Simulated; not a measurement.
Single points with r2SCAN, PAW, spin-restricted, at the geometries given.

Task: Rank them by pressure, from most stretched to most compressed.
A.
Li2BPb (500 eV, 5×5×5 mesh on the cell that ran, as a rule the primitive one, fermi-dirac 0.0395 eV)
```cif
data_structure
_symmetry_space_group_name_H-M 'P 1'
_symmetry_Int_Tables_number 1
_cell_length_a 4.6572
_cell_length_b 4.5895
_cell_length_c 4.5370
_cell_angle_alpha 60.274
_cell_angle_beta 60.879
_cell_angle_gamma 59.242
_cell_volume 68.75
loop_
_atom_site_label
_atom_site_type_symbol
_atom_site_fract_x
_atom_site_fract_y
_atom_site_fract_z
_atom_site_occupancy
B1 B 0.01060 0.99239 0.00680 1
Pb1 Pb 0.52302 0.48632 0.48426 1
Li1 Li 0.22403 0.22208 0.31016 1
Li2 Li 0.74523 0.75648 0.74906 1
```
B.
KTiCl3 (500 eV, 7×7×7 mesh on the cell that ran, as a rule the primitive one, fermi-dirac 0.0315 eV)
```
Ti K Cl
1.0
     4.78098    0.00000    0.00000
     0.00000    4.78098    0.00000
     0.00000    0.00000    4.78098
Ti K Cl
1 1 3
Direct
  0.00000 0.00000 0.00000
  0.50000 0.50000 0.50000
  0.50000 0.00000 0.00000
  0.00000 0.50000 0.00000
  0.00000 0.00000 0.50000
```
C.
YSc2 (500 eV, 8×8×5 mesh on the cell that ran, as a rule the primitive one, cold 0.0285 eV)
```cif
data_structure
_symmetry_space_group_name_H-M 'P4/nmm:1'
_symmetry_Int_Tables_number 129
_cell_length_a 4.1503
_cell_length_b 4.1503
_cell_length_c 7.7013
_cell_angle_alpha 90.000
_cell_angle_beta 90.000
_cell_angle_gamma 90.000
_cell_volume 132.65
loop_
_atom_site_label
_atom_site_type_symbol
_atom_site_symmetry_multiplicity
_atom_site_Wyckoff_symbol
_atom_site_fract_x
_atom_site_fract_y
_atom_site_fract_z
_atom_site_occupancy
Sc1 Sc 2 a 0.00000 0.00000 0.00000 1
Sc2 Sc 2 c 0.50000 0.00000 0.34520 1
Y1 Y 2 c 0.50000 0.00000 0.71946 1
```

Result: A (-4.6 GPa), B (4.1 GPa), C (14.2 GPa).

Origins: YSc2, a known structure type with other elements, at an estimated volume; KTiCl3, a known structure type with other elements, at an estimated volume; Li2BPb, a cell with a point defect. Caveats for one or more cells: many states at the Fermi level without spin polarisation, so a magnetic state may lie lower; the k mesh is coarse if the cell is a metal.

Timing: 3 timed runs behind this (inputs of 4 to 6 atoms) took 24 s to 1.8 min of wall time each, on 1 to 2 threads (processor not recorded). The program was a development build.
